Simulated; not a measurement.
Run, InAg2

The input, for the program (plane waves, PAW):

```yaml
crystal:
  lattice:
    - [-0.010637, 3.480267, 3.481276]
    - [3.474374, 0.034702, 3.435937]
    - [3.520401, 3.480955, -0.011325]
  atoms:
    - { symbol: In, position: [0.96872, 0.032682, 0.009453] }
    - { symbol: Ag, position: [0.284778, 0.210472, 0.248895] }
    - { symbol: Ag, position: [0.760229, 0.712189, 0.781004] }
kpoints:
  mp_grid: { grid: [5, 5, 5], shift: [0.0, 0.0, 0.0] }
magnetization:
  spin_polarized: false
scf:
  occupations: { method: tetrahedron }
  lower_state_search: "off"
  max_iter: 200
hamiltonian:
  pseudopotentials: { kind: paw }
  xc: r2scan
basis:
  ecutwfc: 500
  fft_grid_basis: typed
output:
  forces: true
  stress: true
  eigenvalues: true
  bader: true
  populations: true
  elf: true
  write_potential: true
  volumetric_format: npy
  dos:
    e_range: [-12, 8]
    de: 0.05
    projected: { site_lists: { Ag: [Ag], In: [In] } }
checkpoint:
  read: saved_state
```

The run starts from an earlier solution of this cell. 

Output (shortened):

```
band count auto-derived: 32 (N_el = 51.0; filled up to band 26; 31 by the electrons, moments and atoms)
Pseudopotentials: kind: paw
Pseudopotential: In, paw, valence charge 13, recommended cutoff 500 eV (meta_gga), In.paw
Pseudopotential: Ag, paw, valence charge 19, recommended cutoff 500 eV (meta_gga), Ag.paw
Functional definition: r2SCAN
  exchange = r2scan_x(k0 = k0, k1 = k1, a1 = a1)
  correlation = r2scan_c
Crystal: 3 atoms, lattice volume = 84.039 Å³
Basis set: ecut = 500 eV, 2113 PW (Γ), exchange–correlation on 144×144×160 points (64 copies of the dense FFT grid, shifted against one another)
Bands: 32, of which v1, the nominal top of the filled ones, is band 26 counted from 1 (25 counted from 0)
Symmetry: 1 space group operations
Space group: P1 (ITA 1), of the structure as read, at distance tolerance 4.4e-5 Å
k-points: 63 of 125 (time reversal used)
Initial density: read from a saved state, or passed on in memory by an earlier SCF of this step, an earlier step, the calling program or the single point that the run made first
Functional: x = r2scan, c = r2scan; τ floored in thin density (d = 2e-4 eV/Å³)
SCF iter   1: F=—  Δρ=5.07e-4  dr2=2.01e-4  dr2_τ=6.27e-5
SCF iter   2: F=—  Δρ=3.13e-4  dr2=9.63e-5  dr2_τ=7.35e-6
SCF iter   3: F=—  Δρ=1.22e-4  dr2=2.30e-5  dr2_τ=8.97e-7
SCF iter   4: F=—  Δρ=5.14e-5  dr2=3.09e-6  dr2_τ=2.45e-7
SCF iter   5: F=—  Δρ=1.90e-5  dr2=5.55e-7  dr2_τ=1.39e-8
SCF iter   6: F=-20818.5473 eV  Δρ=6.93e-6  dr2=6.15e-8  dr2_τ=3.49e-9
Free energy (F): -20818.5473 eV
Harris-Foulkes:  -20818.5473 eV  (|F-HF|=2.26e-8)
Internal energy: -20818.5473 eV  (E = F + TS)
E sigma→0 (E₀):  -20818.5473 eV
Entropy (-TS):   0.0000 eV (0.014 meV/atom)
Fermi energy:    8.9858 eV
--- Forces (eV/Å), atoms counted from 1 ---
  atom   1  In    -0.6325     0.5633    -0.1413
  atom   2  Ag     0.2257    -0.1960    -0.1953
  atom   3  Ag     0.4069    -0.3673     0.3367
--- Stress (GPa, compression-positive) ---
       -6.0483      -1.1523       0.4027
       -1.1523      -5.9403      -0.0075
        0.4027      -0.0075      -5.5252
  P = ⅓ Tr σ = -5.8380 GPa (-58.380 kbar)
--- Bader charges: 3 sites ---
  site symbol  charge [e]  shift [e]
     0     In      0.3209     0.0001
     1     Ag     -0.1600     0.0000
     2     Ag     -0.1609     0.0001
```

Total energies depend on the potentials used, so only differences within one code and one set of settings carry meaning.

Origin: a cell with a point defect, so it need not be a known compound. Caveats: empty levels are not fully converged; forces and stress under tetrahedra may miss the slope of the energy; the k mesh is coarse if the cell is a metal.

Time and hardware: the run behind this (3 atoms in its input) took 36 s of wall time on 2 threads (processor not recorded). The program was a development build.
